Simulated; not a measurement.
FeF3 (ReO3-type structure)

Computed with an electronic-structure code (plane waves, PAW, 420 eV cutoff): PBE+U (U_eff = 4 eV on Fe 3d), scalar-relativistic, collinear spin, 6×6×3 k-mesh, Gaussian smearing of 0.05 eV; PAW files: the program's generated set soft_2.

```xyz
8
Lattice="3.9054 0.0000 3.9054 0.0000 3.9054 3.9054 0.0000 0.0000 7.8108" Properties=species:S:1:pos:R:3 pbc="T T T"
Fe    0.0000    0.0000    0.0000
F     1.9527    0.0000    7.8108
F     0.0000    0.0000    1.9527
F     0.0000    1.9527    7.8108
Fe    0.0000    0.0000    3.9054
F     1.9527    0.0000    3.9054
F     0.0000    0.0000    5.8581
F     0.0000    1.9527    3.9054
```

The start was a prototype's sites filled with these elements. The Crystallography Open Database lists the compound in space groups R-3c, Fd-3m, so this is a trial structure. The ideal cubic cell shuts out tilts of the octahedra, which such structures often take.

Magnetic state: antiferromagnetic, site spin moments Fe 4.01, -4.01 μB.

Cell and atoms are those of this level's equilibrium.

Elastic constants come from the stress of slightly strained cells with relaxed atoms, in GPa, Voigt order xx, yy, zz, yz, xz, xy in the Cartesian frame of the vectors above.

```
240  30  30   0   0   0
 30 240  30   0   0   0
 30  30 240   0   0   0
  0   0   0  25   0   0
  0   0   0   0  25   0
  0   0   0   0   0  25
```

Task: Is the crystal mechanically stable, and what are its polycrystalline moduli?

Result: Stable against homogeneous strain: the smallest eigenvalue of the tensor is 25 GPa. Hill averages: K = 100 GPa, G = 47 GPa, E = 121 GPa, ν = 0.30.

For a cubic crystal three numbers say it all: C11 = 239.5, C12 = 29.9, C44 = 25.1 GPa. K = (C11 + 2C12)/3 = 99.8 GPa. The two shear moduli are C44 and C′ = (C11 − C12)/2 = 104.8 GPa, so Zener's ratio C44/C′ is 0.24: the crystal is stiffest along ⟨100⟩ and softest along ⟨111⟩. The Cauchy pressure C12 − C44 is 4.8 GPa; pair forces would make it zero if every atom sat on a centre of inversion, as here.

The equation of state, an independent route, gives B0 = 100 GPa, against 100 GPa here.

Run time: 32 s on 2 threads of Arm Neoverse V2, on a shared host, peak memory 0.68 GiB.

With a Hubbard U or exact exchange the result depends on the state in which the open shell ends, and a lower one can't be excluded. Site moments are of spin, integrated over atomic spheres. For this crystal the k-mesh misses a band edge: under PBE+U at the relaxed cell a band path gives a gap of 3.68 eV where the mesh alone gives 3.76 eV, so gaps on the mesh are upper bounds.
